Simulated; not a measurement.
## Two states of CrF₃

```xyz
8
Lattice="0.0000 3.9117 3.9117 3.9117 0.0000 3.9117 3.9117 3.9117 0.0000" Properties=species:S:1:pos:R:3 pbc="T T T"
Cr    0.0000    0.0000    0.0000
Cr    3.9117    3.9117    3.9117
F     1.9559    3.9117    3.9117
F     5.8676    3.9117    3.9117
F     3.9117    1.9559    3.9117
F     3.9117    5.8676    3.9117
F     3.9117    3.9117    1.9559
F     3.9117    3.9117    5.8676
```

The numbers come from plane-wave PAW DFT: PBE, with U_eff = 4.65 eV on Cr d (all-electron-ortho-atomic projectors), 420 eV, 5×5×5 Γ-centred k points, fermi-dirac occupations (width 0.0531 eV). Nothing was relaxed.

State A: Cr1 up, Cr2 up (collinear spin). State B: Cr1 down, Cr2 up (collinear spin).

Task: Which state is lower, and how do they differ?

Result: State B is lower by 9.4 meV an atom at zero smearing.

```
state  free energy (meV/atom)  largest moment in a small sphere (μB)  net moment (μB/cell)  gap on mesh (eV)  pressure (GPa)  largest force (eV/Å)
    A                     9.4                                   2.45                  6.00              2.34            -3.2                  0.00
    B                     0.0                                   2.46                  0.00              3.38            -3.5                  0.00
```

Origin: a known structure type with other elements, at an estimated volume, so it need not be a known compound. Caveats: an odd or shifted mesh can miss the band edges, so this level's true gap may be smaller.

Cost: of two timed runs behind this (inputs of 8 atoms), the shorter took 55 s of wall time and the longer 61 s, on one thread (processor not recorded). The program was a development build.
